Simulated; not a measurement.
Theory: DFT PBE, scalar-relativistic, plane waves, PAW. All cells share a 420 eV cutoff and Γ-centred k meshes spaced at most about 0.3 Å⁻¹ (2π included). No spin polarisation.

Each guess is relaxed in cell and atoms at zero pressure, on a coarse mesh first where it starts far from rest and then on a converged one. The steps can't lower the symmetry of the start, but it can rise. Energies are static (0 K, no zero-point motion).

Two unrelaxed guesses for AlIn3N4:

A.

```xyz
8
Lattice="3.6120 0.0000 0.0000 0.0000 3.6120 0.0000 0.0000 0.0000 10.2162" Properties=species:S:1:pos:R:3 pbc="T T T"
Al    1.8060    1.8060    5.1081
In    0.0000    0.0000    7.6621
In    1.8060    1.8060    0.0000
In    0.0000    0.0000    2.5540
N     1.8060    0.0000    1.2770
N     0.0000    1.8060    3.8311
N     1.8060    0.0000    6.3851
N     0.0000    1.8060    8.9391
```

B.

```xyz
8
Lattice="3.6120 -5.1081 0.0000 3.6120 5.1081 0.0000 0.0000 0.0000 3.6120" Properties=species:S:1:pos:R:3 pbc="T T T"
Al    0.0000    0.0000    0.0000
In    3.6120    0.0000    0.0000
In    1.8060   -2.5540    1.8060
In    1.8060    2.5540    1.8060
N     3.6120   -2.5540    0.0000
N     5.4179    0.0000    1.8060
N     3.6120    2.5540    0.0000
N     1.8060    0.0000    1.8060
```

Task: Where do they end, and which end is lower?

Result: A ends lower, by 274 meV/atom. A: P-4m2 at 16.7 Å³/atom → P-4m2 at 14.5 Å³/atom; B: Cmmm at 16.7 Å³/atom → Cmmm at 12.0 Å³/atom. Counting N atoms around Al and In (those within 1.25 times the shortest such distance or 1.15 times the sum of covalent radii), the end of A has Al 4, In 4 and the end of B has Al 6, In 6. End of A. Conventional cell: a = 3.443 Å, c = 9.806 Å. Al is surrounded by 4 N at 1.96 Å; In on a site of symmetry 2mm has 4 N at 2.17–2.18 Å; N on its first site is surrounded by 2 Al at 1.96 Å and 2 In at 2.18 Å; 2 more sites not described. End of B. Conventional cell: a = 6.464 Å, b = 9.150 Å, c = 3.234 Å. Around Al lie 6 N at 2.10–2.22 Å; In on a site of symmetry mmm has 6 N at 2.36–2.47 Å; N on a site of symmetry m2m is surrounded by 1 Al at 2.10 Å, 4 In at 2.29 Å and 1 In at 2.47 Å; 2 more sites not described.

Cells without such a test can be saddle points. Shaken at random and relaxed again, the end of A came back. Neither end is the lowest form computed: that has Al and In ordered on zinc blende sites, space group P-43m (No. 215) and lies 12 meV/atom below the better end. Some structure types and database cells were kept out of the candidates from the start, so a known form may be missing.
